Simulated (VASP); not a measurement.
# Ta8N7 (a cell with a defect) in VASP: relaxation of cell and atoms with PBE

Aim: the relaxation of cell and atoms of Ta8N7 (a cell with a defect) with PBE.

Program: VASP 6.6.1. These are calculated values, not measurements. Logs are shortened: lines on timing, memory, paths and dates and some standing lists are left out, and cuts for length are marked.

## 1. The structure

The cell holds a defect, 30 atoms: a = 7.621 Å, b = 7.621 Å, c = 7.621 Å, α = 109.47°, β = 109.47°, γ = 109.47°.

The cell was built by a generator and needn't be a form met in nature.

## 2. Relaxation of cell and atoms, PBE

The input, INCAR:

```
SYSTEM = Ta8N7
ALGO = Normal
EDIFF = 1E-7
EDIFFG = -0.01
ENCUT = 600
GGA = PE
IBRION = 2
ISIF = 3
ISMEAR = 1
KPAR = 8
LASPH = .TRUE.
LCHARG = .FALSE.
LREAL = .FALSE.
LWAVE = .FALSE.
NELM = 60
NSW = 60
PREC = Accurate
SIGMA = 0.2
```

The input, KPOINTS:

```
k-points
0
G
  5 5 5
  0 0 0
```

The input, POSCAR:

```
Ta8N7
1.0
   -4.4000000000      4.4000000000      4.4000000000
    4.4000000000     -4.4000000000      4.4000000000
    4.4000000000      4.4000000000     -4.4000000000
Ta N
16 14
Direct
    0.0000000000      0.2500000000      0.7500000000
    0.0000000000      0.5000000000      0.5000000000
    0.0000000000      0.7500000000      0.2500000000
    0.2500000000      0.0000000000      0.7500000000
    0.0000000000      0.0000000000      0.0000000000
    0.2500000000      0.2500000000      0.5000000000
    0.2500000000      0.5000000000      0.2500000000
    0.5000000000      0.7500000000      0.7500000000
    0.2500000000      0.7500000000      0.0000000000
    0.5000000000      0.0000000000      0.5000000000
    0.5000000000      0.2500000000      0.2500000000
    0.7500000000      0.5000000000      0.7500000000
    0.5000000000      0.5000000000      0.0000000000
    0.7500000000      0.7500000000      0.5000000000
    0.7500000000      0.0000000000      0.2500000000
    0.7500000000      0.2500000000      0.0000000000
    0.5000000000      0.7500000000      0.2500000000
    0.5000000000      0.0000000000      0.0000000000
    0.5000000000      0.2500000000      0.7500000000
    0.5000000000      0.5000000000      0.5000000000
    0.7500000000      0.7500000000      0.0000000000
    0.7500000000      0.0000000000      0.7500000000
    0.0000000000      0.2500000000      0.2500000000
    0.0000000000      0.5000000000      0.0000000000
    0.0000000000      0.7500000000      0.7500000000
    0.2500000000      0.0000000000      0.2500000000
    0.0000000000      0.0000000000      0.5000000000
    0.2500000000      0.2500000000      0.0000000000
    0.2500000000      0.5000000000      0.7500000000
    0.2500000000      0.7500000000      0.5000000000
```

Potentials or basis: VASP PAW PBE potentials, release 64 (Ta_pv, N).

On the command line:

```console
$ cat potpaw_PBE.64/Ta_pv/POTCAR potpaw_PBE.64/N/POTCAR > POTCAR
$ mpirun -np 8 vasp_std > vasp.out
```

OUTCAR:

```text
SYSTEM = Ta8N7
   EDIFF = 1E-7
   EDIFFG = -0.01
   ENCUT = 600
   GGA = PE
   IBRION = 2
   ISIF = 3
   ISMEAR = 1
   LASPH = .TRUE.
   LREAL = .FALSE.
   NELM = 60
   NSW = 60
   PREC = Accurate

 ion  position               nearest neighbor table
   1  0.000  0.250  0.750-  22 2.20  24 2.20  27 2.20  28 2.20  29 2.20   9 3.11  12 3.11  13 3.11
                            16 3.11   2 3.11   4 3.11   5 3.11   6 3.11   7 3.11  15 3.11  14 3.11
   2  0.000  0.500  0.500-  23 2.20  25 2.20  29 2.20  30 2.20   7 3.11   8 3.11   9 3.11  12 3.11
                            14 3.11   1 3.11   3 3.11   4 3.11   6 3.11  16 3.11  15 3.11  11 3.11
   3  0.000  0.750  0.250-  21 2.20  24 2.20  26 2.20  27 2.20  30 2.20   9 3.11  10 3.11  14 3.11
                            15 3.11   2 3.11   4 3.11   5 3.11   6 3.11   7 3.11  12 3.11  16 3.11
   4  0.250  0.000  0.750-  18 2.20  19 2.20  25 2.20  27 2.20  28 2.20  30 2.20  11 3.11  13 3.11
                            16 3.11   1 3.11   5 3.11   6 3.11   8 3.11   9 3.11  10 3.11   3 3.11
   5  0.000  0.000  0.000-  21 2.20  22 2.20  23 2.20  25 2.20  26 2.20  28 2.20  11 3.11  15 3.11
                            16 3.11   1 3.11   3 3.11   4 3.11   6 3.11   7 3.11   9 3.11  14 3.11
   6  0.250  0.250  0.500-  19 2.20  20 2.20  23 2.20  26 2.20  27 2.20  29 2.20  11 3.11  12 3.11
                            13 3.11   1 3.11   2 3.11   4 3.11   7 3.11   8 3.11  10 3.11   5 3.11
   7  0.250  0.500  0.250-  17 2.20  20 2.20  23 2.20  24 2.20  28 2.20  30 2.20  11 3.11  13 3.11
                            14 3.11   2 3.11   3 3.11   6 3.11   8 3.11   9 3.11  10 3.11   1 3.11
   8  0.500  0.750  0.750-  18 2.20  20 2.20  21 2.20  22 2.20  29 2.20  30 2.20  14 3.11  15 3.11
                            16 3.11   4 3.11   5 3.11   9 3.11  10 3.11  12 3.11  13 3.11   7 3.11
   9  0.250  0.750  0.000-  17 2.20  18 2.20  24 2.20  25 2.20  26 2.20  29 2.20  11 3.11  13 3.11
[... 15 lines left out ...]
  17  0.500  0.750  0.250-   7 2.20   9 2.20  10 2.20  13 2.20  14 2.20  15 2.20
  18  0.500  0.000  0.000-   4 2.20   8 2.20   9 2.20  11 2.20  15 2.20  16 2.20
  19  0.500  0.250  0.750-   4 2.20   6 2.20  10 2.20  12 2.20  13 2.20  16 2.20
  20  0.500  0.500  0.500-   6 2.20   7 2.20   8 2.20  11 2.20  12 2.20  14 2.20
  21  0.750  0.750  0.000-   3 2.20   5 2.20   8 2.20  12 2.20  13 2.20  15 2.20
  22  0.750  0.000  0.750-   1 2.20   5 2.20   8 2.20  10 2.20  14 2.20  16 2.20
  23  0.000  0.250  0.250-   2 2.20   5 2.20   6 2.20   7 2.20  15 2.20  16 2.20
  24  0.000  0.500  0.000-   1 2.20   3 2.20   7 2.20   9 2.20  12 2.20  16 2.20
  25  0.000  0.750  0.750-   2 2.20   4 2.20   5 2.20   9 2.20  12 2.20  14 2.20
  26  0.250  0.000  0.250-   3 2.20   5 2.20   6 2.20   9 2.20  10 2.20  11 2.20
  27  0.000  0.000  0.500-   1 2.20   3 2.20   4 2.20   6 2.20  14 2.20  15 2.20
  28  0.250  0.250  0.000-   1 2.20   4 2.20   5 2.20   7 2.20  11 2.20  13 2.20
  29  0.250  0.500  0.750-   1 2.20   2 2.20   6 2.20   8 2.20   9 2.20  13 2.20
  30  0.250  0.750  0.500-   2 2.20   3 2.20   4 2.20   7 2.20   8 2.20  10 2.20

  LATTYP: Found a body centered cubic cell.
 ALAT       =     8.8000000000

  Lattice vectors:

 A1 = (  -4.4000000000,   4.4000000000,   4.4000000000)
 A2 = (   4.4000000000,  -4.4000000000,   4.4000000000)
 A3 = (   4.4000000000,   4.4000000000,  -4.4000000000)

Analysis of symmetry for initial positions (statically):
=====================================================================
 Subroutine PRICEL returns:
 Original cell was already a primitive cell.

 Routine SETGRP: Setting up the symmetry group for a
 body centered cubic supercell.

 Subroutine GETGRP returns: Found  8 space group operations
 (whereof  4 operations were pure point group operations)
 out of a pool of 48 trial point group operations.

The static configuration has the point symmetry C_2v.
 The point group associated with its full space group is D_2h.

Analysis of symmetry for dynamics (positions and initial velocities):
=====================================================================
 Subroutine PRICEL returns:
 Original cell was already a primitive cell.

 Routine SETGRP: Setting up the symmetry group for a
 body centered cubic supercell.

 Subroutine GETGRP returns: Found  8 space group operations
 (whereof  4 operations were pure point group operations)
 out of a pool of 48 trial point group operations.

The dynamic configuration has the point symmetry C_2v.
 The point group associated with its full space group is D_2h.

 Subroutine INISYM returns: Found  8 space group operations
 (whereof  4 operations are pure point group operations),
 and found     1 'primitive' translations

----------------------------------------------------------------------------------------

                                     Primitive cell

  volume of cell :     340.7360

  direct lattice vectors                    reciprocal lattice vectors
    -4.400000000  4.400000000  4.400000000     0.000000000  0.113636364  0.113636364
     4.400000000 -4.400000000  4.400000000     0.113636364  0.000000000  0.113636364
[... 128 lines left out ...]
   ions per type =              16  14
   NGX,Y,Z   is equivalent  to a cutoff of  13.96, 13.96, 13.96 a.u.
   NGXF,Y,Z  is equivalent  to a cutoff of  27.92, 27.92, 27.92 a.u.
 SYSTEM =  Ta8N7
   PREC   = accura    normal or accurate (medium, high low for compatibility)
   ISTART =      0    job   : 0-new  1-cont  2-samecut
   ICHARG =      2    charge: 1-file 2-atom 10-const
   ISPIN  =      1    spin polarized calculation?
   LNONCOLLINEAR =      F non collinear calculations
   LSORBIT =      F    spin-orbit coupling
   LASPH  =      T    aspherical Exc in radial PAW
   ENCUT  =  600.0 eV  44.10 Ry    6.64 a.u.  15.22 15.22 15.22*2*pi/ulx,y,z
   NELM   =     60;   NELMIN=  2; NELMDL= -5     # of ELM steps
   EDIFF  = 0.1E-06   stopping-criterion for ELM
   LREAL  =      F    real-space projection
   EDIFFG = -.1E-01   stopping-criterion for IOM
   NSW    =     60    number of steps for IOM
   IBRION =      2    ionic relax: 0-MD 1-quasi-New 2-CG
   NFREE  =      1    steps in history (QN), initial steepest desc. (CG)
   ISIF   =      3    stress and relaxation
   ISYM   =      2    0-nonsym 1-usesym 2-fastsym
   POTIM  = 0.5000    time-step for ionic-motion
   TEBEG  =    0.0;   TEEND  =   0.0 temperature during run
   PSTRESS=    0.0 pullay stress
   NELECT =     246.0000    total number of electrons
   NUPDOWN=      -1.0000    fix difference up-down
   EMIN   =  10.00;   EMAX   =-10.00  energy-range for DOS
   EFERMI =   0.00;   METHOD = LEGACY
   ISMEAR =     1;   SIGMA  =   0.20  broadening in eV -4-tet -1-fermi 0-gaus
   EFERMI_NEDOS =   21; number of points for ismear=-14 and -15
   IALGO  =     38    algorithm
   IMIX   =      4    mixing-type and parameters
     AMIX     =   0.40;   BMIX     =  1.00
     AMIX_MAG =   1.60;   BMIX_MAG =  1.00
  volume/ion in A,a.u.               =      11.36        76.65
  Fermi-wavevector in a.u.,A,eV,Ry     =   1.468635  2.775318 29.346251  2.156889
  Thomas-Fermi vector in A             =   2.584109
   LORBIT       =      0    0 simple, 1 ext, 2 COOP (PROOUT), +10 PAW based schemes
   GGA     = PE    functional components
   LHFCALC =     F    Hartree Fock is set to
   AEXX    =    0.0000 exact exchange contribution
   IVDW    =     0    specifies the selected vdW correction
   LEPSILON=     F    determine dielectric tensor
   LRPA    =     F    only Hartree local field effects (RPA)
 conjugate gradient relaxation of ions
 non-spin polarized calculation
 Methfessel and Paxton  Order N= 1 SIGMA  =   0.20
  energy-cutoff  :      600.00
  volume of cell :      340.74
 maximum number of plane-waves:     11393
 NGX is ok and might be reduce to    64
   NGX = 31   NGY = 31   NGZ = 31

--------------------------------------- Ionic step        1  -------------------------------------------

 number of electron     246.0000024 magnetization

 Free energy of the ion-electron system (eV)
  ---------------------------------------------------
  ext. energy  EPLUGINS =         0.00000000
  ---------------------------------------------------
  free energy    TOTEN  =      -330.89206890 eV

  energy without entropy =     -330.88546052  energy(sigma->0) =     -330.88986611

------------------------ aborting loop because EDIFF is reached ----------------------------------------

  FORCE on cell =-STRESS in cart. coord.  units (eV):
  Direction    XX          YY          ZZ          XY          YZ          ZX
  --------------------------------------------------------------------------------------
  -------------------------------------------------------------------------------------
  Total       -1.3332365      1.6726127      1.6726127      0.0000000      0.9909861      0.0000000
  in kB       -6.2690215      7.8648047      7.8648047      0.0000000      4.6597232      0.0000000
  external PRESSURE =       3.1535293 kB  Pullay stress =       0.0000000 kB
[... 173 lines left out ...]
  FREE ENERGIE OF THE ION-ELECTRON SYSTEM (eV)
  ---------------------------------------------------
  free  energy   TOTEN  =      -332.1130230574 eV

  energy  without entropy=     -332.1061489626  energy(sigma->0) =     -332.11073169

[... ionic steps 4 to 29 ...]

--------------------------------------- Ionic step       30  -------------------------------------------

 number of electron     245.9999997 magnetization

------------------------ aborting loop because EDIFF is reached ----------------------------------------
[... 123 lines left out ...]
--------------------------------------- Ionic step       32  -------------------------------------------

 number of electron     245.9999997 magnetization

 Free energy of the ion-electron system (eV)
  ---------------------------------------------------
  ext. energy  EPLUGINS =         0.00000000
  ---------------------------------------------------
  free energy    TOTEN  =      -332.56345304 eV

  energy without entropy =     -332.57033445  energy(sigma->0) =     -332.56574684

 E-fermi :   8.6033     XC(G=0): -13.2170

 val. band max:        8.5773849829   @ k =   0.2000   0.2000  -0.4000
 cond. band min:       8.6040674934   @ k =   0.0000   0.4000   0.0000
 fundamental gap:      0.0266825104
 Fermi energy:         8.6033404645

 k-point     1 :       0.0000    0.0000    0.0000
  band No.  band energies     occupation
      1     -27.6591      2.00000
      2     -27.6499      2.00000
      3     -27.6469      2.00000
      4     -27.6179      2.00000
      5     -27.5921      2.00000
      6     -27.5464      2.00000
[... 3301 lines left out ...]
    134      10.1625     -0.00000
    135      10.2960     -0.00000

 [... further k-points ...]

 [bands above 135 left out]

------------------------ aborting loop because EDIFF is reached ----------------------------------------

  FORCE on cell =-STRESS in cart. coord.  units (eV):
  Direction    XX          YY          ZZ          XY          YZ          ZX
  --------------------------------------------------------------------------------------
  -------------------------------------------------------------------------------------
  Total       -0.0176306     -0.0137963     -0.0137963      0.0000000     -0.0148464     -0.0000000
  in kB       -0.0828212     -0.0648090     -0.0648090      0.0000000     -0.0697419     -0.0000000
  external PRESSURE =      -0.0708131 kB  Pullay stress =       0.0000000 kB
[... 45 lines left out ...]
  FREE ENERGIE OF THE ION-ELECTRON SYSTEM (eV)
  ---------------------------------------------------
  free  energy   TOTEN  =      -332.5634530380 eV

  energy  without entropy=     -332.5703344504  energy(sigma->0) =     -332.56574684

 reached required accuracy - stopping structural energy minimisation
```

Wall time 2.2 h (8 MPI ranks of Intel Xeon Platinum 8559C (Emerald Rapids), shared host); peak memory 1.4 GiB.

What came out:

```yaml
Free_energy: -332.5635 eV
Relaxed_volume: 11.37 Å³/atom
Relaxed_cell: a = 7.659 Å, b = 7.588 Å, c = 7.588 Å, α = 109.48°, β = 109.28°, γ = 109.28°
Space_group_after_relaxing_to_0.05_Å: Fmmm (No. 69)
Energy_gained_by_relaxing: 55.7 meV/atom
Ionic_steps: 32
Pressure_after_relaxing: 0.0 GPa
Largest_force_after_relaxing: 0.007 eV/Å
Band_gap_on_the_k_mesh: none (metal or under the smearing width)
```

Forces on the atoms (eV/Å):
```
Ta   0.000  0.005  0.001
Ta   0.000  0.001  0.001
Ta   0.000  0.001  0.005
Ta   0.000  0.000  0.000
Ta   0.000 -0.005 -0.005
Ta   0.000  0.000  0.000
Ta   0.000  0.000  0.000
Ta   0.000  0.005  0.005
Ta   0.000  0.000  0.000
Ta   0.000 -0.001 -0.005
Ta   0.000 -0.001 -0.001
Ta   0.002 -0.001  0.001
Ta   0.000 -0.005 -0.001
Ta   0.002  0.001 -0.001
Ta  -0.002 -0.001  0.001
Ta  -0.002  0.001 -0.001
N    0.000 -0.004 -0.004
N    0.003 -0.001 -0.001
N    0.000 -0.004 -0.004
N   -0.003 -0.001 -0.001
N    0.000  0.002 -0.002
N    0.000 -0.002  0.002
N    0.003  0.001  0.001
N    0.000  0.004  0.004
N   -0.003  0.001  0.001
N    0.000  0.000 -0.001
N    0.000  0.004  0.004
N    0.000 -0.001  0.000
N    0.000  0.001  0.000
N    0.000  0.000  0.001
```

Step by step:
```
step  energy change (eV)  largest force (eV/Å)  pressure (GPa)  volume (Å³)
   1              0.0000                1.6137            0.32       340.74
   2             -0.9134                1.0873           -1.65       341.84
   3             -1.2210                0.6430           -2.05       342.83
   4             -1.2231                0.7485            6.30       334.65
   5             -1.3099                0.7010            2.03       338.63
   6             -1.3946                0.2962           -0.82       341.93
   7             -1.3982                0.2702           -0.37       341.36
   8             -1.4555                0.2153           -0.17       341.15
   9             -1.4651                0.2585            0.02       341.01
  10             -1.5056                0.2454            0.12       340.94
  11             -1.5148                0.2323            0.26       340.88
  12             -1.5563                0.2655           -0.69       342.03
  13             -1.5685                0.2959           -1.46       343.05
  14             -1.5860                0.2697           -0.57       342.16
  15             -1.5882                0.2835           -0.16       341.75
  16             -1.6055                0.2497           -0.01       341.52
  17             -1.6331                0.1692            0.48       340.83
  18             -1.6343                0.1561            0.62       340.65
  19             -1.6490                0.1266           -0.29       341.54
  20             -1.6526                0.1286           -0.99       342.25
  21             -1.6629                0.1017           -0.16       341.30
  22             -1.6639                0.0966            0.21       340.88
  23             -1.6680                0.0477            0.14       340.93
  24             -1.6697                0.0428            0.07       340.99
  25             -1.6697                0.0506            0.07       340.99
  26             -1.6704                0.0351           -0.08       341.14
  27             -1.6707                0.0250           -0.24       341.32
  28             -1.6710                0.0194           -0.07       341.14
  29             -1.6711                0.0180            0.05       341.01
  30             -1.6712                0.0124            0.04       341.02
  31             -1.6714                0.0111            0.00       341.06
  32             -1.6714                0.0070           -0.01       341.07
```

Final structure:
```xyz
30
Lattice="-4.3806 4.4426 4.4426 4.3806 -4.3813 4.3813 4.3806 4.3813 -4.3813" Properties=species:S:1:pos:R:3 pbc="T T T"
Ta    0.0000    6.4573    2.2530
Ta    0.0000    4.3990    4.3990
Ta    0.0000    2.2530    6.4573
Ta    6.5709    0.1046    2.1168
Ta    0.0000    0.0605    0.0605
Ta    2.1903    2.1168    0.1046
Ta    2.1903    0.1046    2.1168
Ta    4.3806    2.1608    2.1608
Ta    6.5709    2.1168    0.1046
Ta    0.0000    4.4110    0.2067
Ta    0.0000    2.2649    2.2649
Ta    2.0409    4.4604    2.2035
Ta    0.0000    0.2067    4.4110
Ta    2.0409    2.2035    4.4604
Ta   -2.0409    4.4604    2.2035
Ta   -2.0409    2.2035    4.4604
N     2.1903   -0.0321    4.3492
N    -2.2108    2.3029    2.3029
N     2.1903    4.3492   -0.0321
N     2.2108    2.3029    2.3029
N     4.3806    4.4178    2.2462
N     4.3806    2.2462    4.4178
N    -2.2108    4.3611    4.3611
N     2.1903   -2.1279    2.2534
N     2.2108    4.3611    4.3611
N     4.3806   -2.1529    4.3211
N     2.1903    2.2534   -2.1279
N     4.3806    4.3211   -2.1529
N     4.3806    2.2815   -0.0070
N     4.3806   -0.0070    2.2815
```

Levels at points of the mesh, in eV from the Fermi level:
```
           k point  band 119  band 120  band 121  band 122  band 123  band 124  band 125  band 126  band 127  band 128
(0.00, 0.00, 0.00)     -0.51      0.08      0.10      0.24      0.52      0.58      0.76      0.85      0.87      0.92
```

The run has no spin-orbit coupling, so splittings on Ta are missing.
